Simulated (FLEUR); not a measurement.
# Fe2 Ta5 Fe2 001: parallel and opposed starts

Does Fe2 Ta5 Fe2 001 prefer parallel or opposed moments?

Calculated with FLEUR MaX-R8.1; PBE; all-electron FLAPW film, Dirac cores, scalar-relativistic bands.

## Step 1: The structure

The cell holds 9 atoms: 4 Fe and 5 Ta. Cell: a = 3.303 Å, b = 3.303 Å, c = 23.494 Å, α = 90.0°, β = 90.0°, γ = 90.0°. Ideal sites on the substrate's mesh, layer spacings from atomic volumes, unrelaxed. Vacuum lies along c.

As a file:

```xyz
9
Lattice="3.3030 0.0000 0.0000 0.0000 3.3030 0.0000 0.0000 0.0000 23.4942" Properties=species:S:1:pos:R:3
Fe    0.0000    0.0000    6.0000
Fe    1.6515    1.6515    7.0816
Ta    0.0000    0.0000    8.4473
Ta    1.6515    1.6515   10.0972
Ta    0.0000    0.0000   11.7471
Ta    1.6515    1.6515   13.3970
Ta    0.0000    0.0000   15.0469
Fe    1.6515    1.6515   16.4127
Fe    0.0000    0.0000   17.4942
```

It is built of layers of Fe (space group 229) and Ta (space group 229).

## Step 2: Start 1: ferro ++++

The parallel start is the test of whether parallel moments hold.

inpgen writes inp.xml from crystal.txt; cutoffs, mixing, functional, smearing and local orbitals are then set in the file. The k list default-1 (kpts.xml, not shown) is a Γ-centred 20×20×1 mesh; where the ranks do not divide the number of points, some are split in two of half the weight.

inp.xml reads:

```
<?xml version="1.0" encoding="UTF-8" standalone="no"?>
<fleurInput fleurInputVersion="0.39">
   <comment>
      Ta5Fe4
   </comment>
   <calculationSetup>
      <cutoffs Kmax="3.73" Gmax="11.2" GmaxXC="11.2" numbands="0"/>
      <scfLoop itmax="150" minDistance="0.00002" maxIterBroyd="15" imix="Anderson" alpha="0.03" precondParam="0.0" spinf="2.0" sdNocoIR="T"/>
      <coreElectrons ctail="T" frcor="F" kcrel="0" coretail_lmax="0"/>
      <xcFunctional name="pbe" relativisticCorrections="F"/>
      <magnetism jspins="2"/>
      <soc l_soc="F" theta="0.0" phi="0.0" spav="F"/>
      <expertModes spex="0" secvar="F"/>
      <geometryOptimization l_f="F" forcealpha="1.0" forcemix="BFGS" epsdisp="0.00001" epsforce="0.00001"/>
      <ldaU l_linMix="F" mixParam="0.05" spinf="1.0"/>
   </calculationSetup>
   <cell>
      <bzIntegration valenceElectrons="199.0" mode="hist" fermiSmearingEnergy="0.00183747">
         <kPointListSelection listName="default-1"/>
         <xi:include xmlns:xi="http://www.w3.org/2001/XInclude" href="kpts.xml"> </xi:include>
      </bzIntegration>
      <xi:include xmlns:xi="http://www.w3.org/2001/XInclude" href="sym.xml"> </xi:include>
      <filmLattice scale="1.0" dVac="26.92" dTilda="29.42">
         <bravaisMatrixFilm>
            <row-1>    6.2417653895537999     0.0000000000000000</row-1>
            <row-2>    0.0000000000000000     6.2417653895537999</row-2>
         </bravaisMatrixFilm>
         <vacuumEnergyParameters vacuum="1" spinUp="-.25" spinDown="-.25"/>
      </filmLattice>
   </cell>
   <atomSpecies>
      <species name="Iron (Fe) 2.600" element="Fe" atomicNumber="26">
         <mtSphere radius="2.2" gridPoints="727" logIncrement="0.017"/>
         <atomicCutoffs lmax="8" lnonsphr="6"/>
         <electronConfig flipSpins="F">
            <coreConfig>(1s1/2) (2s1/2) (2p1/2) (2p3/2)</coreConfig>
            <valenceConfig>(3s1/2) (3p1/2) (3p3/2) (4s1/2) (3d3/2) (3d5/2)</valenceConfig>
            <stateOccupation state="(3d3/2)" spinUp="1.3" spinDown="1.1"/>
            <stateOccupation state="(3d5/2)" spinUp="3.0" spinDown="0.6"/>
         </electronConfig>
         <energyParameters s="4" p="4" d="3" f="4"/>
         <lo type="SCLO" l="0" n="3" eDeriv="0"/>
         <lo type="SCLO" l="1" n="3" eDeriv="0"/>
      </species>
      <species name="Tantalum (Ta)" element="Ta" atomicNumber="73">
         <mtSphere radius="2.2" gridPoints="727" logIncrement="0.018"/>
         <atomicCutoffs lmax="8" lnonsphr="6"/>
         <electronConfig flipSpins="F">
            <coreConfig>(1s1/2) (2s1/2) (2p1/2) (2p3/2) (3s1/2) (3p1/2) (3p3/2) (4s1/2) (3d3/2) (3d5/2) (4p1/2) (4p3/2) (4d3/2) (4d5/2)</coreConfig>
            <valenceConfig>(5s1/2) (5p1/2) (5p3/2) (6s1/2) (4f5/2) (4f7/2) (5d3/2) (5d5/2)</valenceConfig>
            <stateOccupation state="(5d3/2)" spinUp="0.600000" spinDown="0.600000"/>
            <stateOccupation state="(5d5/2)" spinUp="0.900000" spinDown="0.900000"/>
         </electronConfig>
         <energyParameters s="6" p="6" d="5" f="5"/>
         <lo type="SCLO" l="0" n="5" eDeriv="0"/>
         <lo type="SCLO" l="1" n="5" eDeriv="0"/>
         <lo type="SCLO" l="3" n="4" eDeriv="0"/>
      </species>
   </atomSpecies>
   <atomGroups>
      <atomGroup species="Iron (Fe) 2.600">
         <filmPos label="                   1">.0000000000 .0000000000 -10.8604728544</filmPos>
         <filmPos label="                   9">.0000000000 .0000000000 10.8604728544</filmPos>
         <force calculate="T" relaxXYZ="TTT"/>
      </atomGroup>
      <atomGroup species="Iron (Fe) 2.600">
         <filmPos label="                   2">1.000/2.000 1.000/2.000 -8.8165810381</filmPos>
         <filmPos label="                   8">1.000/2.000 1.000/2.000 8.8165810381</filmPos>
         <force calculate="T" relaxXYZ="TTT"/>
      </atomGroup>
      <atomGroup species="Tantalum (Ta)">
         <filmPos label="                   3">.0000000000 .0000000000 -6.2356992244</filmPos>
         <filmPos label="                   7">.0000000000 .0000000000 6.2356992244</filmPos>
         <force calculate="T" relaxXYZ="TTT"/>
      </atomGroup>
      <atomGroup species="Tantalum (Ta)">
         <filmPos label="                   4">1.000/2.000 1.000/2.000 -3.1178274134</filmPos>
         <filmPos label="                   6">1.000/2.000 1.000/2.000 3.1178274134</filmPos>
         <force calculate="T" relaxXYZ="TTT"/>
      </atomGroup>
      <atomGroup species="Tantalum (Ta)">
         <filmPos label="                   5">.0000000000 .0000000000 .0000000000</filmPos>
         <force calculate="T" relaxXYZ="TTT"/>
      </atomGroup>
   </atomGroups>
   <output dos="F" band="F" slice="F">
      <bandDOS minEnergy="-.5*Htr" maxEnergy="0.5*Htr" sigma="0.015" storeEVData="T"/>
      <plotting iplot="0" polar="F">
         <plot TwoD="T" vec1="  1.0  0.0  0.0" vec2="  0.0  1.0  0.0" vec3="  0.0  0.0  1.0" zero="  0.0  0.0 -0.5" file="plot"/>
      </plotting>
      <moessbauerParams electricFieldGradient="F" isomerShift="F" coreHyperfine="F" valenceHyperfine="F"/>
   </output>
</fleurInput>
```

crystal.txt reads:

```
Ta5Fe4
&input film=T cartesian=F /
3.30300000000  0.00000000000  0.00000000000
0.00000000000  3.30300000000  0.00000000000
0.00000000000  0.00000000000  1.00000000000
1.8897261246
1.0 1.0 1.0

9
26 0.00000000000  0.00000000000  -10.86047285439 : 2.600
26 0.50000000000  0.50000000000  -8.81658103807 : 2.600
73 0.00000000000  0.00000000000  -6.23569922439
73 0.50000000000  0.50000000000  -3.11782741335
73 0.00000000000  0.00000000000  0.00000000000
73 0.50000000000  0.50000000000  3.11782741335
73 0.00000000000  0.00000000000  6.23569922439
26 0.50000000000  0.50000000000  8.81658103807 : 2.600
26 0.00000000000  0.00000000000  10.86047285439 : 2.600

&kpt div1=20 div2=20 div3=1 gamma=T /
```

The run is started by

```console
$ OMP_NUM_THREADS=1 inpgen -f crystal.txt > inpgen.log  # inp.xml is then edited as shown
$ OMP_NUM_THREADS=1 mpirun -n 4 fleur_MPI > fleur.log
```

What it wrote:

```text
Welcome to FLEUR        (www.flapw.de)
      MaX-Release 8.1          (www.max-centre.eu)

 ========== k-point set info ==========
 Selected k-point list: default-1
 k-point list type: mesh
 0 x 0 x 0
 Number of k points: 68

 ------------Calculation Setup---------------------------
 Number of MPI-tasks      :            4
 Number of PE/node        :            4
 Number of OMP-threads    :            1
 k-points in parallel     :            4
 pe's per k-point         :            1
 No of k-point loops      :           17
 Eigenvalue solver        :       lapack
 Number of basis functions:         1220
 Approximate size of matrices (H+S) per k-point:         0.022 GB
 --------------------------------------------------------
 Iteration:     1   Distance:      18.18392548 me/bohr^3
 Iteration:     2   Distance:      17.08884504 me/bohr^3
 Iteration:     3   Distance:      10.49029044 me/bohr^3
 Iteration:     4   Distance:      11.80696144 me/bohr^3
 Iteration:     5   Distance:       6.87038626 me/bohr^3
 Iteration:     6   Distance:       9.70535043 me/bohr^3
 Iteration:     7   Distance:       9.14415979 me/bohr^3
 Iteration:     8   Distance:       3.49228051 me/bohr^3
 Iteration:     9   Distance:       3.58460876 me/bohr^3
 Iteration:    10   Distance:       3.13462050 me/bohr^3
[... 28 iterations left out ...]
 Iteration:    39   Distance:       0.00058983 me/bohr^3
 Iteration:    40   Distance:       0.00043469 me/bohr^3
 Iteration:    41   Distance:       0.00023900 me/bohr^3
 Iteration:    42   Distance:       0.00007368 me/bohr^3
 Iteration:    43   Distance:       0.00006848 me/bohr^3
 Iteration:    44   Distance:       0.00006547 me/bohr^3
 Iteration:    45   Distance:       0.00005900 me/bohr^3
 Iteration:    46   Distance:       0.00005696 me/bohr^3
 Iteration:    47   Distance:       0.00003287 me/bohr^3
 Iteration:    48   Distance:       0.00001804 me/bohr^3

 ********************************************************************
 Run finished successfully
 Stop message:
   all done
 ********************************************************************

--- out.xml (last complete iteration) ---
<iteration numberForCurrentRun="   48" overallNumber="   48">
         [... left out ...]
         <bandgap value="0.0004090161" units="eV"/>
         <sumValenceSingleParticleEnergies value="-214.9443393856" units="Htr"/>
         <FermiEnergy value="-0.1411196742" units="Htr"/>
         <valenceDensity>
            <mtCharges spin="1">
               <mtCharge atomType="1" total="8.6035517" s="1.1731762" p="3.0676485" d="4.3565839" f="0.0047507"/>
               <mtCharge atomType="2" total="8.3636115" s="1.1724561" p="3.1193536" d="4.0645960" f="0.0056980"/>
               <mtCharge atomType="3" total="11.8195565" s="1.0925878" p="2.9452095" d="0.7943341" f="6.9857578"/>
               <mtCharge atomType="4" total="11.9424718" s="1.0949656" p="2.9451604" d="0.9187586" f="6.9826792"/>
               <mtCharge atomType="5" total="11.9471006" s="1.0937954" p="2.9438875" d="0.9256748" f="6.9827756"/>
            </mtCharges>
            <mtCharges spin="2">
               <mtCharge atomType="1" total="5.8622347" s="1.1585631" p="3.0766273" d="1.6211219" f="0.0047953"/>
               <mtCharge atomType="2" total="6.2077377" s="1.1596224" p="3.1308690" d="1.9102202" f="0.0057615"/>
               <mtCharge atomType="3" total="12.0392212" s="1.0994859" p="2.9552936" d="0.9988933" f="6.9843179"/>
               <mtCharge atomType="4" total="11.9378644" s="1.0947761" p="2.9467372" d="0.9123233" f="6.9830726"/>
               <mtCharge atomType="5" total="11.9391066" s="1.0943284" p="2.9428905" d="0.9182141" f="6.9827495"/>
            </mtCharges>
            <spinDependentCharge spin="1" total="104.0981300" interstitial="10.5508967" mtSpheres="93.4054834" vacuum1="0.0708750"/>
            <spinDependentCharge spin="2" total="94.9018703" interstitial="10.7681433" mtSpheres="84.0332226" vacuum1="0.0502522"/>
            <totalCharge value="199.0000002859"/>
         </valenceDensity>
         [... left out ...]
         <allElectronCharges>
            <spinDependentCharge spin="1" total="239.0981300" interstitial="10.5509469" mtSpheres="228.4054332" vacuum1="0.0708750"/>
            <spinDependentCharge spin="2" total="229.9018702" interstitial="10.7681936" mtSpheres="219.0331722" vacuum1="0.0502522"/>
            <totalCharge value="469.0000002538"/>
         </allElectronCharges>
         <magneticMomentsInMTSpheres units="muBohr">
            <globalMagMoment atomType="1" vec="0.00000   0.00000   2.74132"/>
            <localMagMoment atomType="1" vec="0.00000   0.00000   2.74132"/>
            <globalMagMoment atomType="2" vec="0.00000   0.00000   2.15587"/>
            <localMagMoment atomType="2" vec="0.00000   0.00000   2.15587"/>
            <globalMagMoment atomType="3" vec="0.00000   0.00000  -0.21966"/>
            <localMagMoment atomType="3" vec="0.00000   0.00000  -0.21966"/>
            <globalMagMoment atomType="4" vec="0.00000   0.00000   0.00461"/>
            <localMagMoment atomType="4" vec="0.00000   0.00000   0.00461"/>
            <globalMagMoment atomType="5" vec="0.00000   0.00000   0.00799"/>
            <localMagMoment atomType="5" vec="0.00000   0.00000   0.00799"/>
         </magneticMomentsInMTSpheres>
         <moessbauerParams unitsHFF="kG" unitsIS="e/bohr^3" unitsEFG="Htr/bohr^2">
         </moessbauerParams>
         <totalEnergy value="   -83221.6007298213" units="Htr">
            <sumOfEigenvalues value="   -50971.0949415283">
               <coreElectrons value="-50756.1506021427"/>
               <valenceElectrons value="-214.9443393856"/>
            </sumOfEigenvalues>
            <densityCoulombPotentialIntegral value="-141484.2563512331"/>
            <densityEffectivePotentialIntegral value="-143852.4861464756"/>
            <chargeDenXCDenIntegral value="-1811.9631110376"/>
            <FockExchangeEnergyValence value="0.0000000000"/>
            <FockExchangeEnergyCore value="0.0000000000"/>
            <atomTypeDependentContributions atomType="1">
               <electronNucleiInteractionDifferentMTs value="3035.3029474918"/>
               <MadelungTerm value="-12.8159625598"/>
            </atomTypeDependentContributions>
            <atomTypeDependentContributions atomType="2">
               <electronNucleiInteractionDifferentMTs value="3036.2191008440"/>
               <MadelungTerm value="-11.9989045428"/>
            </atomTypeDependentContributions>
            <atomTypeDependentContributions atomType="3">
               <electronNucleiInteractionDifferentMTs value="38904.1887563484"/>
               <MadelungTerm value="-76.2738495526"/>
            </atomTypeDependentContributions>
            <atomTypeDependentContributions atomType="4">
               <electronNucleiInteractionDifferentMTs value="38905.0423412710"/>
               <MadelungTerm value="-76.2854506991"/>
            </atomTypeDependentContributions>
            <atomTypeDependentContributions atomType="5">
               <electronNucleiInteractionDifferentMTs value="19452.6138309827"/>
               <MadelungTerm value="-38.1595038221"/>
            </atomTypeDependentContributions>
            <tkbTimesEntropy value="0.0025871862"/>
            <freeEnergy value="-83221.6033170075"/>
            <extrapolationTo0K value="-83221.6020234144"/>
         </totalEnergy>
         <densityConvergence units="me/bohr^3">
            <chargeDensity spin="1" distance="0.0000075498"/>
            <chargeDensity spin="2" distance="0.0000155731"/>
            <overallChargeDensity distance="0.0000165372"/>
            <spinDensity distance="0.0000180433"/>
         </densityConvergence>
      </iteration>
```

Wall time 19 min (4 MPI ranks of Arm Neoverse V2, shared host); peak memory 0.7 GiB.

Spin moment in the muffin-tin sphere by atom:

```csv
atom,spin moment in the muffin-tin sphere (μB)
Fe1,2.74
Fe2,2.16
Ta3,-0.22
Ta4,0.00
Ta5,0.01
Ta6,0.00
Ta7,-0.22
Fe8,2.16
Fe9,2.74
```

Numbers from this step:

- free energy: -2264575.1919 eV
- program's band gap on this mesh (in a metal only a level spacing): 4.09e-4 eV
- magnetization: 9.196 μB
- final state: ferromagnetic, with opposed induced moments

After 48 cycles the largest moment stands at 2.74 μB.

(Continued in part 2 of 2.)

[Logs and program files are shortened in this print: banners, set-up blocks, solver, clock and traceback lines can be left out without a mark of their own.]

[Logs are printed without paths, hosts, clocks, repeated set-up lines and the standing remarks that a program may print on its own settings, such as how far it seeks lower states.]

[Hosts, paths, dates, database ids (printed as entryN), source tags and the programs' standing remarks are cut or masked in the printed files.]

[Where a cell is said to come from a database of computed structures, the database is the Materials Project.]
